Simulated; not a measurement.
The calculation used an electronic-structure code, DFT PBE, scalar-relativistic, plane waves, PAW. Settings: cutoff 420 eV, Γ-centred meshes spaced at most about 0.3 Å⁻¹, and about 0.25 Å⁻¹ or finer for metals (2π included), Gaussian smearing. No spin polarisation.

Temperature and zero-point effects are left out.

Compare these two cells of LaO4, each relaxed at this level.

A.

```xyz
5
Lattice="4.0763 0.0000 0.0000 0.0000 4.0763 0.0000 0.0000 0.0000 6.6507" Properties=species:S:1:pos:R:3 pbc="T T T"
La    2.0382    2.0382    0.0000
O     2.0382    2.0382    2.7160
O     2.0382    2.0382    3.9347
O     0.0000    2.0382    5.6567
O     2.0382    0.0000    0.9940
```

B.

```xyz
5
Lattice="4.2267 0.0000 0.0000 -2.1133 3.6604 0.0000 0.0000 0.0000 3.8440" Properties=species:S:1:pos:R:3 pbc="T T T"
La    0.0000    0.0000    1.9220
O     0.0000    2.4403    0.6981
O     0.0000    2.4403    3.1458
O     2.1133    1.2201    3.1458
O     2.1133    1.2201    0.6981
```

Problem. Which would you expect to be lower, and how large is the difference?

Solution. B is lower, by 159 meV/atom. A has space group P-4m2 (No. 115), 22.1 Å³/atom and no gap on its mesh; B has space group P6/mmm (No. 191), 11.9 Å³/atom and no gap. Counting O atoms around La (those within 1.25 times the shortest such distance or 1.15 times the sum of covalent radii; a plus sign parts nearer from farther groups), A has La 4+2 and B has La 12. A and B both hold O–O pairs. The denser one is the lower, and pressure would at first widen the difference. Both come from invented guesses.

In P-4m2, P6/mmm an odd number of electrons in the primitive cell allows no gap without spin; a larger cell or a magnetic state could open one. A magnetic state wasn't ruled out in cells without spin, among them P-4m2, P6/mmm. Cells relaxed within their symmetry can be saddle points.
